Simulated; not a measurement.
**GdCl3 in the ReO3-type structure**

The computed numbers are results of PBEsol, scalar-relativistic (collinear spin) in a plane-wave PAW code at 420 eV, 6×6×6 k-mesh, Gaussian smearing of 0.05 eV. The datasets are the program's generated set soft_2.

```
Gd Cl
1.0
     5.28252    0.00000    0.00000
     0.00000    5.28252    0.00000
     0.00000    0.00000    5.28252
Gd Cl
1 3
Cartesian
  0.0000 0.0000 0.0000
  2.6413 0.0000 0.0000
  0.0000 0.0000 2.6413
  0.0000 2.6413 0.0000
```

The start was a prototype's sites filled with these elements. The Crystallography Open Database lists the compound in space group P63/m, so this is a trial structure. The ideal cubic cell shuts out tilts of the octahedra, which such structures often take.

Magnetic state: ferromagnetic, site spin moments Gd 6.87 μB.

The cell has space group Pm-3m (read at 0.01 Å). In it the stress is 0.00, 0.00, 0.00, 0.00, 0.00, 0.00 GPa and the largest force component 0.000 eV/Å. Each change below starts from this cell, without further relaxation. Stress is in GPa, positive in compression, in the order xx, yy, zz, yz, xz, xy; energies are counted from the cell above.

**Question.** What stress follows from an engineering strain of 1 % in xy, atoms carried along?

**Answer.** 0.00, 0.00, 0.00, 0.00, 0.00, -0.06 GPa; the energy changes by 0.3 meV per cell.
The change of the stress over the strain gives a clamped-atom stiffness of about 6.0 GPa for this component.

1 move too small to change the energy by 0.15 meV is left out.

No spin–orbit coupling, a notable omission for heavy elements. The program warned that the potential is rough where the density is thin (voids or gaps), so long spacings are poorly fixed. Site moments are of spin, integrated over atomic spheres. No antiparallel order was tried.

Of two timed runs behind this (inputs of 4 atoms), the shorter took 21 s of wall time and the longer 22 s, on 4 threads (processor not recorded). Among them: PBEsol single point, 22 s. Launch command: `dft run input.yaml --threads 4 --pin off --max-ram 4096MiB --backend cpu --events-out ev --progress --plain --runs-dir out`. The program was a development build.
